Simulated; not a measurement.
Two free-standing sheets computed with a plane-wave code: PbO2 (1T monolayer, relaxed with r2SCAN, a = 3.369 Å); SnO2 (1T monolayer, relaxed with r2SCAN, a = 3.189 Å). Levels count from the vacuum; they are Kohn-Sham or hybrid levels of free sheets, without interface dipoles, strain from stacking or quasiparticle shifts. All cells are non-magnetic, without nuclear motion, and some may be hypothetical.

```json
{"level": "PBE", "PbO2 valence top (eV)": "-8.06", "PbO2 conduction bottom (eV)": "-6.62", "SnO2 valence top (eV)": "-8.29", "SnO2 conduction bottom (eV)": "-5.42"}
{"level": "r2SCAN", "PbO2 valence top (eV)": "-8.47", "PbO2 conduction bottom (eV)": "-6.74", "SnO2 valence top (eV)": "-8.72", "SnO2 conduction bottom (eV)": "-5.28"}
{"level": "HSE06", "PbO2 valence top (eV)": "-9.20", "PbO2 conduction bottom (eV)": "-6.68", "SnO2 valence top (eV)": "-9.54", "SnO2 conduction bottom (eV)": "-5.08"}
{"level": "HSE06+SOC", "PbO2 valence top (eV)": "-9.19", "PbO2 conduction bottom (eV)": "-6.66", "SnO2 valence top (eV)": "-9.54", "SnO2 conduction bottom (eV)": "-5.07"}
{"level": "PBE0", "PbO2 valence top (eV)": "-9.60", "PbO2 conduction bottom (eV)": "-6.36", "SnO2 valence top (eV)": "-9.95", "SnO2 conduction bottom (eV)": "-4.74"}
```

Work out the band offsets of the pair with HSE06+SOC.
Valence offset: -9.19 − (-9.54) = 0.35 eV, with PbO2 on top. Conduction offset: |-6.66 − (-5.07)| = 1.59 eV, with PbO2 lower.

Which type of alignment is that, and where do carriers collect?
Type I: both edges of PbO2 lie inside the gap of SnO2, so electrons and holes collect in PbO2. All levels in the table give this type.

What is the lattice mismatch?
(3.189 − 3.369)/3.369 = -5.3 %, so a stack forms a moiré pattern or strains both layers.

Do the edges of SnO2 straddle the water redox levels at pH 0, −4.44 and −5.67 eV?
The conduction bottom, -5.07 eV, lies 0.63 eV below H⁺/H₂, and the valence top, -9.54 eV, 3.87 eV below O₂/H₂O: no.

Only the levels marked +SOC include spin-orbit coupling.

Where an edge lies off the special points, it is a point of the mesh or the k point where a search put PBE's edge or least direct gap, reused for the other functionals, whose own edges may lie a little apart; PBE's own value is read along its path and can be a few hundredths of an eV high.

The meshes of the hybrids are coarse, so their gaps aren't converged to the digits shown.

For some runs the program warns that the potential is rough where the density is thin, which bears on empty states near the vacuum.

Cost: 9 of the runs behind this (inputs of 3 atoms) needed 4.3 to 43 s of wall time each (median 13 s), on 2 threads of AMD EPYC 7R13 (Zen 3), where recorded, plus one NVIDIA H100 GPU for 5 of the runs. Of these: PBE band structure (2 runs), 4.3 to 5.7 s each on 2 threads; r2SCAN single point (2 runs), 7.7 to 8.8 s each on 2 threads; r2SCAN relaxation, 13 s on one NVIDIA H100 GPU, with 2 threads; PBE0 single point, 19 s on one NVIDIA H100 GPU, with 2 threads; HSE06 single point, 20 s on one NVIDIA H100 GPU, with 2 threads; PBE relaxation, 43 s on one NVIDIA H100 GPU, with 2 threads. This isn't a like-for-like benchmark. Some hosts were shared, so the times are rough. The program was a development build.
